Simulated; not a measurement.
# TlPd (P1) in the unnamed code: convergence with k mesh

Aim: find how far k mesh must go before the results for TlPd settle, at r2SCAN. This setting moves, with any that are tied to it; all else stays.

Program: the unnamed code. These are calculated values, not measurements. Logs are shortened: lines on timing, memory, paths and dates and some standing lists are left out, and cuts for length are marked.

## Step 1: The cell of the first run

The typed cell holds 2 atoms: a = 3.558 Å, b = 3.558 Å, c = 4.908 Å, α = 90.00°, β = 90.00°, γ = 120.00°.

The cell was built by a generator and needn't be a form met in nature.

The cell isn't the ideal one: atoms moved at random, drawn with an rms of 0.05 Å.

## Step 2: With k mesh 3 × 3 × 2

Contents of input.yaml:

```yaml
crystal:
  lattice:
    - [3.55817259, 0.0, 0.0]
    - [-1.7790863, 3.08146786, 0.0]
    - [0.0, 0.0, 4.90845923]
  atoms:
    - { symbol: Tl, position: [0.342791, 0.662728, 0.513641] }
    - { symbol: Pd, position: [0.001647, -0.00044, -0.006364] }
hamiltonian:
  xc: r2scan
  pseudopotentials: { kind: paw, source: jth }
kpoints:
  mp_grid: { grid: [3, 3, 2] }
scf:
  occupations: { method: methfessel_paxton, width: 0.1 }
output:
  forces: true
  stress: true
  eigenvalues: true
```

Potentials or basis: JTH PAW.

Run with:

```
> dft run input.yaml --threads 2 --pin off --max-ram 5632MiB --backend cpu --events-out ev --progress --plain --runs-dir out
```

Wall time 15 s (2 threads of Arm Neoverse V2, shared host); peak memory 1.1 GiB.

What came out:

```
Free energy            : -18378.7422 eV
Pressure               : -12.3 GPa
Largest force          : 0.046 eV/Å
Band gap on the k mesh : none (metal or under the smearing width)
```

## Step 3: With k mesh 4 × 4 × 3

input.yaml, as its differences from that of step 2:

```diff
@@ -12,3 +12,3 @@
 kpoints:
-  mp_grid: { grid: [3, 3, 2] }
+  mp_grid: { grid: [4, 4, 3] }
 scf:
```

Potentials or basis: JTH PAW.

Run with:

```
> dft run input.yaml --threads 2 --pin off --max-ram 5632MiB --backend cpu --events-out ev --progress --plain --runs-dir out
```

It took 23 s on 2 threads of Arm Neoverse V2, shared host; peak memory 1.2 GiB.

Results:

- Free energy: -18378.9255 eV
- Pressure: -12.1 GPa
- Largest force: 0.039 eV/Å
- Band gap on the k mesh: none (metal or under the smearing width)

## Step 4: With k mesh 5 × 5 × 3

input.yaml, as its differences from that of step 3:

```diff
@@ -12,3 +12,3 @@
 kpoints:
-  mp_grid: { grid: [4, 4, 3] }
+  mp_grid: { grid: [5, 5, 3] }
 scf:
```

Run with:

```
> dft run input.yaml --threads 2 --pin off --max-ram 5632MiB --backend cpu --events-out ev --progress --plain --runs-dir out
```

Wall time 32 s (2 threads of Arm Neoverse V2, shared host); peak memory 1.2 GiB.

What came out:

```
Free energy            : -18378.6600 eV
Pressure               : -11.2 GPa
Largest force          : 0.048 eV/Å
Band gap on the k mesh : none (metal or under the smearing width)
```

## Step 5: With k mesh 6 × 6 × 4

input.yaml, as its differences from that of step 4:

```diff
@@ -12,3 +12,3 @@
 kpoints:
-  mp_grid: { grid: [5, 5, 3] }
+  mp_grid: { grid: [6, 6, 4] }
 scf:
```

Run with:

```
> dft run input.yaml --threads 2 --pin off --max-ram 5632MiB --backend cpu --events-out ev --progress --plain --runs-dir out
```

It took 54 s on 2 threads of Arm Neoverse V2, shared host; peak memory 1.4 GiB.

Results:

```yaml
Free_energy: -18378.7043 eV
Pressure: -11.1 GPa
Largest_force: 0.052 eV/Å
Band_gap_on_the_k_mesh: none (metal or under the smearing width)
```

## Step 6: With k mesh 8 × 8 × 5

input.yaml, as its differences from that of step 5:

```diff
@@ -12,3 +12,3 @@
 kpoints:
-  mp_grid: { grid: [6, 6, 4] }
+  mp_grid: { grid: [8, 8, 5] }
 scf:
```

Potentials or basis: JTH PAW.

Run with:

```
> dft run input.yaml --threads 2 --pin off --max-ram 5632MiB --backend cpu --events-out ev --progress --plain --runs-dir out
```

Wall time 100 s (2 threads of Arm Neoverse V2, shared host); peak memory 1.9 GiB.

Results (log left out):

| Property | Result |
| --- | --- |
| Free energy | -18378.7414 eV |
| Pressure | -11.4 GPa |
| Largest force | 0.044 eV/Å |
| Band gap on the k mesh | none (metal or under the smearing width) |

## Step 7: With k mesh 10 × 10 × 6

input.yaml, as its differences from that of step 6:

```diff
@@ -12,3 +12,3 @@
 kpoints:
-  mp_grid: { grid: [8, 8, 5] }
+  mp_grid: { grid: [10, 10, 6] }
 scf:
```

Run with:

```
> dft run input.yaml --threads 2 --pin off --max-ram 5632MiB --backend cpu --events-out ev --progress --plain --runs-dir out
```

Wall time 3.2 min (2 threads of Arm Neoverse V2, shared host); peak memory 2.8 GiB.

It converged, with:

| Quantity | Value |
| --- | --- |
| Free energy | -18378.7443 eV |
| Pressure | -11.6 GPa |
| Largest force | 0.037 eV/Å |
| Band gap on the k mesh | none (metal or under the smearing width) |

## Step 8: With k mesh 12 × 12 × 8

input.yaml, as its differences from that of step 7:

```diff
@@ -12,3 +12,3 @@
 kpoints:
-  mp_grid: { grid: [10, 10, 6] }
+  mp_grid: { grid: [12, 12, 8] }
 scf:
```

Run with:

```
> dft run input.yaml --threads 2 --pin off --max-ram 5632MiB --backend cpu --events-out ev --progress --plain --runs-dir out
```

Run time: 5.9 min. Hardware: 2 threads of Arm Neoverse V2, shared host; peak memory 4.5 GiB.

It converged, with:

```yaml
Free_energy: -18378.7453 eV
Pressure: -11.6 GPa
Largest_force: 0.041 eV/Å
Band_gap_on_the_k_mesh: none (metal or under the smearing width)
```

## Step 9: With k mesh 14 × 14 × 9

input.yaml, as its differences from that of step 8:

```diff
@@ -12,3 +12,3 @@
 kpoints:
-  mp_grid: { grid: [12, 12, 8] }
+  mp_grid: { grid: [14, 14, 9] }
 scf:
```

Potentials or basis: JTH PAW.

Run with:

```
> dft run input.yaml --threads 2 --pin off --max-ram 5632MiB --backend cpu --events-out ev --progress --plain --runs-dir out
```

The log of the run:

```text
Warning: the checks of this Tl dataset prove no rule for summing its radial tables, as where they were carried onto another mesh than they were made on, and Gregory's rule is taken, under which a leading mesh point left out moves its sums only by what lay on the interval it spanned. That does not make them correct, and they differ from Quantum ESPRESSO's on this file; a re-export a fraction of a mesh step off can move them. hamiltonian.pseudopotentials.radial_quadrature: simpson_from_first_knot sums it by `pw.x`'s rule; on a PAW file no value gives `pw.x`'s numbers. What more to know: hamiltonian.pseudopotentials.radial_quadrature, in the input reference
Warning: the checks of this Pd dataset prove no rule for summing its radial tables, as where they were carried onto another mesh than they were made on, and Gregory's rule is taken, under which a leading mesh point left out moves its sums only by what lay on the interval it spanned. That does not make them correct, and they differ from Quantum ESPRESSO's on this file; a re-export a fraction of a mesh step off can move them. hamiltonian.pseudopotentials.radial_quadrature: simpson_from_first_knot sums it by `pw.x`'s rule; on a PAW file no value gives `pw.x`'s numbers. What more to know: hamiltonian.pseudopotentials.radial_quadrature, in the input reference
Warning: RAYON_NUM_THREADS=2 ignored (pool sized by the plan → 2); use --threads N
Engine: dft, aarch64-unknown-linux-gnu
Pseudopotentials: kind: paw
Pseudopotential: Tl, paw, valence charge 13, recommended cutoff 1800 eV (normal), Tl.paw
Pseudopotential: Pd, paw, valence charge 18, recommended cutoff 1110 eV (normal), Pd.paw
Functional definition: r2SCAN
  parameter k0 = 0.174
  parameter k1 = 0.065
  parameter a1 = 4.9479
  exchange = r2scan_x(k0 = k0, k1 = k1, a1 = a1)
  correlation = r2scan_c
Crystal: 2 atoms, lattice volume = 53.818 Å³
Basis set: ecut = 1800 eV, 9309 PW (Γ), exchange–correlation on 200×200×288 points (64 copies of the dense FFT grid, shifted against one another)
Bands: 20, of which v1, the nominal top of the filled ones, is band 16 counted from 1 (15 counted from 0)
Symmetry: 1 space group operations
Space group: P1 (ITA 1), of the structure as read, at distance tolerance 3.8e-5 Å
k-points: 884 of 1764 (time reversal used)
Non-local potential: Tl, projectors of the file, l = 0: 2, l = 1: 2, l = 2: 2
Non-local potential: Pd, projectors of the file, l = 0: 2, l = 1: 2, l = 2: 2
PAW form: soft (Blöchl's): semilocal exchange-correlation on the pseudo side does not see the compensation charge
PAW frozen core: Tl, regenerated for the run's functional (the file was generated under x = pbe(κ = 0.804, μ = 0.2195149727645171), c = pbe(β = 0.06672455060314922))
PAW frozen core: Pd, regenerated for the run's functional (the file was generated under x = pbe(κ = 0.804, μ = 0.2195149727645171), c = pbe(β = 0.06672455060314922))
PAW one-centre angular grid: Tl, 590 points (default); XC on 160 Gauss nodes
PAW one-centre angular grid: Pd, 590 points (default); XC on 224 Gauss nodes
Initial density: superposition of atomic densities (chi_scale 0.1, normalization cell, long waves kept (reshape's long-wave potential 0.01 eV rms))
Initial wavefunctions: pseudopotential atomic-orbital guess
Functional: x = r2scan, c = r2scan; τ floored in thin density (d = 2e-4 eV/Å³)
SCF iter   1: F=—  HF=-18379.198795 eV  |F-HF|=—  |Δ(HF+E_count)|=         —  Δρ=5.23e-2  dr2=2.86e0  dr2_τ=3.05e-1  ethr=3.10e-3  ⟨swp⟩=9.9  Hψ=134873  notcnv=0
preconditioner: auto → Kerker (q_TF=auto, 2.489 Å⁻¹)  [metal: Δε(μ)=0.012 eV  Ē_g=11.616 eV  σ=0.100 eV  W_gap=0.10  n_scr=20 (ndim 8)  ℏωp=24.3 eV  f_vac=0.000  D(μ)=1.30/eV (n_scr^D=8)]
SCF iter   2: F=—  HF=-18378.888762 eV  |F-HF|=—  |Δ(HF+E_count)|=   3.10e-1  S|Δr|=    0.00e0  Δρ=2.50e-2  dr2=3.32e-1  dr2_τ=5.72e-1  ethr=3.10e-3  ⟨swp⟩=3.9  Hψ=46884  notcnv=0  defer=96
SCF iter   3: F=—  HF=-18378.760070 eV  |F-HF|=—  |Δ(HF+E_count)|=   1.29e-1  S|Δr|=    0.00e0  Δρ=1.01e-2  dr2=1.28e-1  dr2_τ=1.35e-2  ethr=1.07e-3  ⟨swp⟩=3.0  Hψ=36951  notcnv=0  defer=163
SCF iter   4: F=—  HF=-18378.741662 eV  |F-HF|=—  |Δ(HF+E_count)|=   1.84e-2  S|Δr|=    0.00e0  Δρ=3.36e-3  dr2=1.96e-2  dr2_τ=2.23e-4  ethr=4.12e-4  ⟨swp⟩=2.4  Hψ=30854  notcnv=0  defer=167
SCF iter   5: F=—  HF=-18378.740822 eV  |F-HF|=—  |Δ(HF+E_count)|=   8.40e-4  S|Δr|=    0.00e0  Δρ=7.55e-4  dr2=8.09e-4  dr2_τ=1.26e-4  ethr=6.31e-5  ⟨swp⟩=2.0  Hψ=28646  notcnv=0  defer=163
SCF iter   6: F=—  HF=-18378.741175 eV  |F-HF|=—  |Δ(HF+E_count)|=   3.54e-4  S|Δr|=    0.00e0  Δρ=4.37e-4  dr2=3.15e-4  dr2_τ=1.41e-5  ethr=2.61e-6  ⟨swp⟩=2.3  Hψ=28956  notcnv=0  defer=154
SCF iter   7: F=—  HF=-18378.741152 eV  |F-HF|=—  |Δ(HF+E_count)|=   2.27e-5  S|Δr|=    0.00e0  Δρ=1.63e-4  dr2=2.35e-5  dr2_τ=2.68e-6  ethr=1.02e-6  ⟨swp⟩=2.4  Hψ=25898  notcnv=0  defer=154
SCF iter   8: F=—  HF=-18378.741163 eV  |F-HF|=—  |Δ(HF+E_count)|=   1.07e-5  S|Δr|=    0.00e0  Δρ=4.44e-5  dr2=1.79e-6  dr2_τ=4.32e-7  ethr=7.57e-8  ⟨swp⟩=2.3  Hψ=24870  notcnv=0  defer=154
SCF iter   9: F=—  HF=-18378.741164 eV  |F-HF|=—  |Δ(HF+E_count)|=   6.00e-7  S|Δr|=    0.00e0  Δρ=1.52e-5  dr2=1.74e-7  dr2_τ=2.25e-9  ethr=5.79e-9  ⟨swp⟩=2.2  Hψ=26232  notcnv=0  defer=154
SCF iter  10: F=-18378.741164 eV  HF=-18378.741164 eV  |F-HF|=7.65e-9  |Δ(HF+E_count)|=   1.51e-7  S|Δr|=    0.00e0  Δρ=4.96e-6  dr2=1.92e-8  dr2_τ=4.48e-9  ethr=3.23e-10  ⟨swp⟩=10.0  Hψ=111125  notcnv=0
SCF 1 converged in 10 iterations: F = -18378.741164 eV  dr2 = 1.92e-8
SCF converged after 10 iterations
Stability not checked: this state was not tested for a lower state beside it, because cold or Methfessel-Paxton smearing, or corrected tetrahedra, fill the levels in a way that the test cannot read (fill_not_monotonic; see scf.lower_state_search)
Free energy (F): -18378.741164 eV
Harris-Foulkes:  -18378.741164 eV  (|F-HF|=7.65e-9)
Internal energy: -18378.740424 eV  (E = F + TS)
E sigma→0 (E₀):  -18378.740979 eV
Entropy (-TS):   -0.000740 eV (-0.370 meV/atom)
Fermi energy:    10.804649 eV
Step filling:    the computed levels leave a gap of 0.0008 eV = 0.0 smearing widths at the electron count; against every level under it full and every level over it empty, smearing changes F+E_penalty+E_count by -0.579 meV and its σ→0 estimate by -0.394 meV
--- Per-component energies (eV) ---
  E_band       = -290.995063
  E_kinetic    = 499.351037
  E_local      = -3251.680775  (includes V_loc(G=0)·N_el)
  E_nonlocal   = 574.674449
  E_hartree    = 1122.541231
  E_xc         = -163.268990
  E_vxc        = -206.000187  (∫ρ·V_xc dr)
  E_paw        = -13798.537276  (= ΣΔE_a)
  E_vpaw       = -167.159477  (= ΣTr[D̂ρ^β])
  E_aug_tail   = -0.000000  (compensation charges beyond the density's cutoff)
  E_vtau       = 14.731933  (kinetic-family band-sum trace: ∫τ·v_τ [+ j·A + Jᵃ·Aᵃ] dr)
  E_ewald      = -3362.428260
  E_core_change = 0.608160  (= ΣΔE_core)
  E_smearing   = -0.000740  (= −TS)
  E_closure    = 0.000000  (closes the sum)
  Σ components = -18378.741164   (vs F -18378.741164, Δ=0.00e0)
--- Forces (eV/Å), atoms counted from 1 ---
  atom   1  Tl     0.00053708    -0.00023855     0.04246432
  atom   2  Pd    -0.00054325     0.00023994    -0.04248296
  max |Σ_I F_I| component: 1.86e-5 eV/Å
--- Stress (GPa, compression-positive) ---
       -9.968732      -0.084044       0.031078
       -0.084044     -10.024711      -0.008729
        0.031079      -0.008729     -14.463112
  P = ⅓ Tr σ = -11.4855 GPa (-114.855 kbar)
--- Band table (eV; the first three rows and the last of 884) ---
  k-point 0: bands = ["-74.8668", "-39.9225", "-39.7671", "-39.7590", "-1.2463", "-1.2436", "-1.2435", "-0.9568", "-0.9535", "2.1570", "8.3766", "9.0626", "9.0668", "9.3515", "9.3544", "10.7378", "12.6762", "19.5756", "19.6498", "22.3975"]
  k-point 1: bands = ["-74.8668", "-39.9225", "-39.7671", "-39.7590", "-1.2447", "-1.2440", "-1.2430", "-0.9569", "-0.9538", "2.2177", "8.3225", "9.0684", "9.0719", "9.3477", "9.3523", "10.0087", "13.6557", "19.6127", "19.6745", "22.4191"]
  k-point 2: bands = ["-74.8668", "-39.9226", "-39.7671", "-39.7590", "-1.2456", "-1.2453", "-1.2366", "-0.9570", "-0.9547", "2.3847", "8.0497", "9.0846", "9.0862", "9.1504", "9.3366", "9.3466", "15.3881", "19.7100", "19.7382", "22.4561"]
  k-point 883: bands = ["-74.8660", "-39.9211", "-39.7739", "-39.7707", "-1.4068", "-1.2025", "-1.0054", "-0.9133", "-0.8796", "5.4809", "8.2634", "8.6422", "9.0386", "9.2790", "9.8611", "10.5110", "11.5852", "13.5015", "17.1126", "20.1304"]
```

Run time: 8.9 min. Hardware: 2 threads of Arm Neoverse V2, shared host; peak memory 4.9 GiB.

What came out:

| Quantity | Value |
| --- | --- |
| Free energy | -18378.7412 eV |
| Pressure | -11.5 GPa |
| Largest force | 0.042 eV/Å |
| Band gap on the k mesh | none (metal or under the smearing width) |

## Step 10: Summary

```
     k mesh  energy less the tightest run, at zero smearing (meV/atom)  pressure (GPa)  largest force (eV/Å)  SCF cycles  CPU time (s)  peak memory (GiB)
  3 × 3 × 2                                                      -0.25          -12.26                 0.046          10            30                1.1
  4 × 4 × 3                                                     -92.28          -12.13                 0.039           9            46                1.2
  5 × 5 × 3                                                      41.36          -11.22                 0.048           9            63                1.2
  6 × 6 × 4                                                      18.91          -11.07                 0.052          10           110                1.4
  8 × 8 × 5                                                       0.03          -11.37                 0.044           9           200                1.9
10 × 10 × 6                                                      -1.54          -11.58                 0.037          10           380                2.8
12 × 12 × 8                                                      -2.18          -11.55                 0.041          10           710                4.5
14 × 14 × 9                                                       0.00          -11.49                 0.042          10          1100                4.9
```

Against the tightest run, the pressure stays within 0.1 GPa from 10 × 10 × 6 on; the largest force stays within 0.005 eV/Å from 12 × 12 × 8 on. Not settled before the last step: the energy (to 1 meV/atom). Meshes of other sizes hit other points, so gaps and Fermi surfaces needn't settle smoothly. The tightest run that finished is the yardstick and may itself not be fully converged.
